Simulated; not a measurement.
A relaxation of cell and atoms of a 6-atom cell of CaMgF₄ built on the fluorite structure (relaxed group P4/mmm) with a plane-wave code, at the level PBE. The start is a rough guess from atomic radii.

```yaml
crystal:
  lattice:
    - [3.71428047, 0.0, 0.0]
    - [0.0, 3.71428047, 0.0]
    - [0.0, 0.0, 5.25278582]
  atoms:
    - { symbol: Mg, position: [0.0, 0.0, 0.0] }
    - { symbol: F, position: [0.0, 0.5, 0.75] }
    - { symbol: F, position: [0.0, 0.5, 0.25] }
    - { symbol: Ca, position: [0.5, 0.5, 0.5] }
    - { symbol: F, position: [0.5, 0.0, 0.25] }
    - { symbol: F, position: [0.5, 0.0, 0.75] }
kpoints:
  mp_grid: { grid: [6, 6, 4] }
hamiltonian:
  xc: pbe
scf:
  occupations: { method: fermi_dirac, width: 0.02 }
relax:
  f_tol: 0.005
  cell: {}
```

In the abridged output below, numbers in square brackets stand for lines, or ends of lines, that were taken out.
```
Functional definition: PBE
Crystal: 6 atoms, lattice volume = 72.467 Å³
Basis set: ecut = 420 eV, 1449 PW (Γ)
Bands: 30, of which v1, the nominal top of the filled ones, is band 24 counted from 1 (23 counted from 0)
Symmetry: 16 space group operations
Space group: P4/mmm (ITA 123)
k-points: 30 of 144
preconditioner: auto → Resta (q_TF=auto, 2.547 Å⁻¹)  ε∞=3.3  [insulator: Δε(μ)=6.213 eV  σ=0.020 eV  ℏωp=26.9 eV]
relax step 1: F+E_penalty+E_count = -6984.44625639 eV  max|allowed force component| = 1.051e0 eV/Å  Δτ_max = 0.0000 Å  P = +2.164 GPa  Ω = 72.467 Å³
--- Relaxed structure (6 steps of the walk, 6 accepted, 2 SCFs on fresh bases) ---
[1]
```

Problem. Fill in the blanks. They hold the relaxed structure.

Solution.
```
[1]
  F+E_penalty+E_count = -6984.63221748 eV   max|allowed force component| = 1.750e-4 eV/Å
  cell:  # Å, volume = 73.0989 Å³
    - [3.708330, 0.000000, 0.000000]
    - [0.000000, 3.708330, 0.000000]
    - [0.000000, 0.000000, 5.315624]
  atoms:
    - { symbol: Mg, position: [0.000000, 0.000000, 0.000000] }
    - { symbol: F, position: [0.000000, 0.500000, 0.766474] }
    - { symbol: F, position: [0.000000, 0.500000, 0.233526] }
    - { symbol: Ca, position: [0.500000, 0.500000, 0.500000] }
    - { symbol: F, position: [0.500000, 0.000000, 0.233526] }
    - { symbol: F, position: [0.500000, 0.000000, 0.766474] }
```
Only the leading digits can be foreseen; the rest is this run's record.

The walk took 6 steps and changed the volume by +0.9 %. The last SCF, on a fresh basis, lies 31.0 meV an atom below the first. At the end: space group P4/mmm (No. 123), tetragonal; a = 3.708 Å, c = 5.316 Å in the conventional setting, 12.18 Å³ an atom. Mg has 8 F at 2.23 Å; F has 2 Mg at 2.23 Å and 2 Ca at 2.33 Å; Ca has 8 F at 2.33 Å.

Run as `dft run input.yaml --threads 2 --pin off --max-ram 20275MiB --backend cpu --events-out ev --progress --plain --runs-dir out`. It took 7.7 s on 2 threads of AMD EPYC 7R13 Processor (Zen 3), with other jobs on the host, load about 5.0 per core; peak host memory 0.58 GiB.

These are computed values for a spin-unpolarised cell that may be hypothetical; none is a measurement.
